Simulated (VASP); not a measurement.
# MgO: G0W0 in imaginary time on PBE

MgO, Fm-3m (no. 225), 2 atoms in the cell. PBE, GW; PAW potentials Mg_GW, O_GW (PBE set).

GW scheme: G0W0 low-scaling; Iterations: 1; Orbital cutoff (eV): 500; Response cutoff (eV): 200; Empty bands, in units of the plane waves under the response cutoff: 0.8; Frequency points: 16.

## Input

INCAR.step1:
```
SYSTEM = MgO
ALGO = Normal
EDIFF = 1E-8
ENCUT = 500
GGA = PE
ISMEAR = 0
LASPH = .True.
LCHARG = .False.
LREAL = .False.
LWAVE = .True.
NELM = 150
PREC = Accurate
SIGMA = 0.05
```

INCAR.step2, as INCAR.step1 but for:
```
- ALGO = Normal
- NELM = 150
+ ALGO = Exact
+ ISTART = 1
+ LOPTICS = .True.
+ NBANDS = 96
+ NELM = 1
```

INCAR.step3:
```
SYSTEM = MgO
ALGO = G0W0R
ENCUT = 500
ENCUTGW = 200
GGA = PE
ISMEAR = 0
ISTART = 1
LASPH = .True.
LCHARG = .False.
LFOCKSTD = .True.
LREAL = .False.
LWAVE = .False.
MAXMEM = 1800
NBANDS = 96
NBANDSGW = 8
NOMEGA = 16
PREC = Accurate
PRECFOCK = Fast
SIGMA = 0.05
```

KPOINTS:
```
Automatic mesh
0
Gamma
  4 4 4
  0 0 0
```

POSCAR:
```
MgO
1.0
    0.0000000000      2.0970013927      2.0970013927
    2.0970013927      0.0000000000      2.0970013927
    2.0970013927      2.0970013927      0.0000000000
Mg O
1 1
Direct
    0.0000000000      0.0000000000      0.0000000000
    0.5000000000      0.5000000000      0.5000000000
```

Commands (each step's output is kept before the next begins):
```
cat potpaw_PBE.64/Mg_GW/POTCAR potpaw_PBE.64/O_GW/POTCAR > POTCAR
cp INCAR.step1 INCAR
mpirun -np 4 vasp_std > vasp.out
cp INCAR.step2 INCAR
mpirun -np 4 vasp_std > vasp.out
cp INCAR.step3 INCAR
mpirun -np 4 vasp_std > vasp.out
```

## Result

- Quasiparticle gap on the mesh (eV): 7.46
- Gap of the starting point on the mesh (eV): 4.84
- Quasiparticle gap at the zone centre (eV): 7.46
- Starting gap at the zone centre (eV): 4.84
- Correction of the gap between the band edges on the mesh (eV): 2.61
- Shift of the valence top (eV): -1.38
- Shift of the conduction bottom (eV): 1.23
- Z of the valence top at the zone centre: 0.76

Levels near the gap:

| k point | band | start (eV) | quasiparticle (eV) |
|---|---|---|---|
| 0 0 0 | 1 | -14.04 | -16.00 |
| 0 0 0 | 2 | 3.29 | 1.91 |
| 0 0 0 | 3 | 3.29 | 1.91 |
| 0 0 0 | 4 | 3.29 | 1.91 |
| 0 0 0 | 5 | 8.14 | 9.37 |
| 0 0 0 | 6 | 19.16 | 20.16 |
| 0 0 0 | 7 | 19.16 | 20.16 |
| 0 0 0 | 8 | 19.16 | 20.16 |

VASP 6.6.1 took 188 s on 4 cores (Intel Xeon Platinum 8259CL @ 2.50GHz (Skylake/Cascade Lake)), a shared host.
